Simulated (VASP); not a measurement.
## VASP 6.6.1 run: GeSe

INCAR

```
LASPH = .TRUE.
NSW = 0
PREC = Accurate
SIGMA = 0.02
GGA = PE
NBANDS = 17
ISIF = 2
EDIFF = 1E-7
ISMEAR = -1
IBRION = -1
ENCUT = 600
NELM = 120
LWAVE = .FALSE.
LREAL = .FALSE.
LCHARG = .FALSE.
```

KPOINTS

```
KPOINTS created by Atomic Simulation Environment
0
Gamma
8 8 8
0 0 0
```

POSCAR

```
Ge Se
 1.0000000000000000
     0.0000000000000000    2.6984549428000002    2.6984549428000002
     2.6984549428000002    0.0000000000000000    2.6984549428000002
     2.6984549428000002    2.6984549428000002    0.0000000000000000
 Ge  Se
   1   1
Cartesian
  0.0000000000000000  0.0000000000000000  0.0000000000000000
  2.6984549428000002  2.6984549428000002  2.6984549428000002
```

The recommended PBE PAW datasets give the neutral cell 20 valence electrons.

Command

```
mpirun -np 1 vasp_std
```

OSZICAR

```
N       E                     dE             d eps       ncg     rms          rms(c)
DAV:   1     0.119520778251E+03    0.11952E+03   -0.11009E+04  1083   0.277E+03
DAV:   2     0.578097959869E+01   -0.11374E+03   -0.10948E+03  1082   0.475E+02
DAV:   3    -0.799109677992E+01   -0.13772E+02   -0.13675E+02  1167   0.103E+02
DAV:   4    -0.830210525050E+01   -0.31101E+00   -0.31072E+00  1237   0.153E+01
DAV:   5    -0.830574262452E+01   -0.36374E-02   -0.36371E-02  1215   0.196E+00    0.400E+00
DAV:   6    -0.825276480097E+01    0.52978E-01   -0.11963E-01  1432   0.238E+00    0.245E+00
DAV:   7    -0.825343359195E+01   -0.66879E-03   -0.34367E-02  1159   0.953E-01    0.860E-01
DAV:   8    -0.825437039926E+01   -0.93681E-03   -0.41424E-03  1271   0.720E-01    0.700E-02
DAV:   9    -0.825438936924E+01   -0.18970E-04   -0.32426E-04  1420   0.288E-01    0.342E-02
DAV:  10    -0.825440409915E+01   -0.14730E-04   -0.38391E-05  1178   0.445E-02    0.712E-03
DAV:  11    -0.825440543766E+01   -0.13385E-05   -0.12285E-05  1400   0.554E-02    0.345E-03
DAV:  12    -0.825440518769E+01    0.24997E-06   -0.71543E-07  1112   0.600E-03    0.218E-03
DAV:  13    -0.825440493459E+01    0.25310E-06   -0.16552E-07   991   0.473E-03    0.600E-04
DAV:  14    -0.825440489865E+01    0.35935E-07   -0.20044E-08   565   0.793E-04
   1 F= -.82544049E+01 E0= -.82544048E+01  d E =-.206893E-06
```

From OUTCAR

```
k-points           NKPTS =     29   k-points in BZ     NKDIM =     29   number of bands    NBANDS=     17

   NELECT =      20.0000    total number of electrons

   dimension x,y,z NGX =    30 NGY =   30 NGZ =   30
   dimension x,y,z NGXF=    60 NGYF=   60 NGZF=   60

  energy-cutoff  :      600.00
  volume of cell :       39.30
      direct lattice vectors                 reciprocal lattice vectors
     0.000000000  2.698454943  2.698454943    -0.185291217  0.185291217  0.185291217
     2.698454943  0.000000000  2.698454943     0.185291217 -0.185291217  0.185291217
     2.698454943  2.698454943  0.000000000     0.185291217  0.185291217 -0.185291217

 k-points in reciprocal lattice and weights: KPOINTS created by Atomic Simulation Env
   0.00000000  0.00000000  0.00000000       0.002
   0.12500000  0.00000000  0.00000000       0.016
   0.25000000  0.00000000  0.00000000       0.016
   0.37500000  0.00000000  0.00000000       0.016
   0.50000000  0.00000000  0.00000000       0.008
   0.12500000  0.12500000  0.00000000       0.012
   0.25000000  0.12500000  0.00000000       0.047
   0.37500000  0.12500000  0.00000000       0.047
   ...

 E-fermi :   6.8596

 k-point     1 :       0.0000    0.0000    0.0000
  band No.  band energies     occupation
      1     -18.5287      2.00000
      2     -18.5287      2.00000
      3     -18.5218      2.00000
      4     -18.5218      2.00000
      5     -18.5218      2.00000
      6      -9.3208      2.00000
      7       1.7607      2.00000
      8       3.9802      2.00000
      9       3.9802      2.00000
     10       3.9802      2.00000
     11      11.1327      0.00000
     12      11.1327      0.00000
     13      11.1327      0.00000
     14      12.3830      0.00000
     15      12.3830      0.00000
     16      12.3830      0.00000
     17      15.0629      0.00000

 k-point     2 :       0.1250    0.0000    0.0000
  band No.  band energies     occupation
      1     -18.5292      2.00000
      2     -18.5292      2.00000
      3     -18.5216      2.00000
      4     -18.5209      2.00000
      5     -18.5209      2.00000
      6      -9.1377      2.00000
      7       0.5969      2.00000
      8       3.9833      2.00000
      9       3.9833      2.00000
     10       4.8033      2.00000
     11      10.1234      0.00000
     12      10.1234      0.00000
     13      10.2679      0.00000
     14      12.4687      0.00000
     15      12.8542      0.00000
     16      12.8542      0.00000
     17      16.4789      0.00000

 k-point     3 :       0.2500    0.0000    0.0000
  band No.  band energies     occupation
      1     -18.5310      2.00000
      2     -18.5310      2.00000
      3     -18.5212      2.00000
      4     -18.5182      2.00000
      5     -18.5182      2.00000
      6      -8.6171      2.00000
      7      -1.2597      2.00000
      8       4.0267      2.00000
      9       4.0267      2.00000
     10       5.7162      2.00000
     11       8.6297      0.00000
     12       8.6297      0.00000
     13       8.9359      0.00000
     14      13.1322      0.00000
     15      14.1297      0.00000
     16      14.1297      0.00000
     17      19.2781      0.00000

 ...

  Total        2.8097735      2.8097735      2.8097735     -0.0000000     -0.0000000     -0.0000000
  in kB      114.5529767    114.5529767    114.5529767     -0.0000000     -0.0000000     -0.0000000
  external PRESSURE =     114.5529767 kB  Pullay stress =       0.0000000 kB

 POSITION                                       TOTAL-FORCE (eV/Angst)
 -----------------------------------------------------------------------------------
      0.00000      0.00000      0.00000         0.000000      0.000000      0.000000
      2.69845      2.69845      2.69845        -0.000000     -0.000000     -0.000000
 -----------------------------------------------------------------------------------
    total drift:                               -0.000000      0.000000      0.000000

  FREE ENERGIE OF THE ION-ELECTRON SYSTEM (eV)
  ---------------------------------------------------
  free  energy   TOTEN  =        -8.2544048987 eV

  energy  without entropy=       -8.2544046918  energy(sigma->0) =       -8.25440480
```

It converged. Results: gap between bands v and c on the k mesh 0.44 eV; least direct gap on the k mesh 0.44 eV; pressure 11.5 GPa. Band v is the last that the valence electrons fill when counted band by band, and c is the next.

On sound settings PBE gives a gap of 0.44 eV on its mesh and a pressure of 11.4 GPa for the intended cell.

The run took about 22 s on one core of a shared host (Intel Xeon Platinum 8488C) and held 0.18 GiB at most.
